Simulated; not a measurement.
## TiRe on several prototypes: a ranking of structure types by relaxed energy, step by step

Computed with the Python package of the program (0.2.0).

Run as a notebook:

**Cell 1**
```python
from dataclasses import dataclass
import warnings

import dft as az
import numpy as np
import spglib
```

**Cell 2**
```python
@dataclass
class Options:
    functional: str = "r2scan"
    cutoff_ev: int = 550
    kspacing: float = 0.27
    filling: str = "fermi_dirac"
    sigma: float = 0.05
```

**Cell 3**
```python
cfg = Options()
```

**Cell 4**
```python
def nias(A, B, a):
    return (
        az.Lattice.from_parameters(a, a, 1.6 * a, alpha=90, beta=90, gamma=120)
        .space_group(194)
        .atom(A, (0, 0, 0))
        .atom(B, (1 / 3, 2 / 3, 0.25))
    )
```

**Cell 5**
```python
def cscl(a_site, b_site, a):
    return (
        az.Lattice.cubic(a)
        .space_group(221)
        .atom(a_site, (0, 0, 0))
        .atom(b_site, (0.5, 0.5, 0.5))
    )


def rocksalt(first, second, a):
    return az.Crystal.rocksalt(first, second, a=a)
```

**Cell 6**
```python
def compute(name, crystal):
    calc = (
        crystal.calculation()
        .functional(cfg.functional)
        .basis(cfg.cutoff_ev)
        .kpoints(spacing=cfg.kspacing)
        .occupations(cfg.filling, width=cfg.sigma)
        .stress()
        .band_table()
    )
    calc = calc.relax(force_tolerance=0.03, max_steps=40, cell=True)
    return calc.run()
```

**Cell 7**
```python
def volume_per_atom(outcome):
    return abs(np.linalg.det(outcome.lattice.cell_ang)) / len(outcome.lattice.sites)
```

**Cell 8**
```python
def space_group(outcome):
    sites = outcome.report["lattice"]["sites"]
    kinds = sorted({site["symbol"] for site in sites})
    cell = (outcome.lattice.cell_ang, [site["position_frac"] for site in sites], [kinds.index(site["symbol"]) for site in sites])
    return spglib.get_spacegroup(cell, symprec=0.01)
```

**Cell 9**
```python
warnings.simplefilter("ignore", az.DeckWarning)

phases = {}
phases["NiAs"] = nias("Ti", "Re", 3.59)
phases["CsCl"] = cscl("Ti", "Re", 3.12)
phases["rocksalt"] = rocksalt("Ti", "Re", 5.07)
```

**Cell 10**
```python
done = {}
for name, crystal in phases.items():
    done[name] = compute(name, crystal)
    print(f"{name}: {done[name].report['energy_sigma0_ev']:.4f} eV, {len(done[name].lattice.sites)} atoms")
```
Output:
```text
NiAs: -26770.4733 eV, 4 atoms
CsCl: -13386.0424 eV, 2 atoms
rocksalt: -13383.5752 eV, 2 atoms
```

**Cell 11**
```python
energy = {name: o.report["energy_sigma0_ev"] / len(o.lattice.sites) for name, o in done.items()}
lowest = min(energy.values())
rows = [(name, len(o.lattice.sites), 1000 * (energy[name] - lowest), volume_per_atom(o), space_group(o)) for name, o in done.items()]
rows.sort(key=lambda row: row[2])
print("| phase | atoms | dE (meV/atom) | V (A^3/atom) | space group |")
print("| --- | --- | --- | --- | --- |")
for row in rows:
    print(f"| {row[0]} | {row[1]:d} | {row[2]:.1f} | {row[3]:.3f} | {row[4]} |")
print("order:", " < ".join(row[0] for row in rows))
```
Output:
```text
| phase | atoms | dE (meV/atom) | V (A^3/atom) | space group |
| --- | --- | --- | --- | --- |
| CsCl | 2 | 0.0 | 14.971 | Pm-3m (221) |
| NiAs | 4 | 402.9 | 15.438 | P6_3/mmc (194) |
| rocksalt | 2 | 1233.6 | 16.883 | Fm-3m (225) |
order: CsCl < NiAs < rocksalt
```

By space group at the end of each run: Pm-3m (+0 meV an atom, 15.0 Å³), P6_3/mmc (+403 meV an atom, 15.4 Å³) and Fm-3m (+1234 meV an atom, 16.9 Å³).

Caveats:
- Total energies depend on the potentials; only differences at equal settings carry meaning.
- For the metals among these phases the mesh is modest: differences between phases can be off by up to 40 meV an atom.
- Spin-orbit coupling, which matters for elements this heavy, is left out.
- The cells are built on prototypes, so most aren't the phase found in nature. Rows bear the name of their start, and a relaxation keeps or raises the symmetry. Differences under about 40 meV an atom lie within the error of mesh and functional.
- It ran for 3 min on 1 thread of Arm Neoverse V2, on a shared host, peak memory 0.65 GiB.
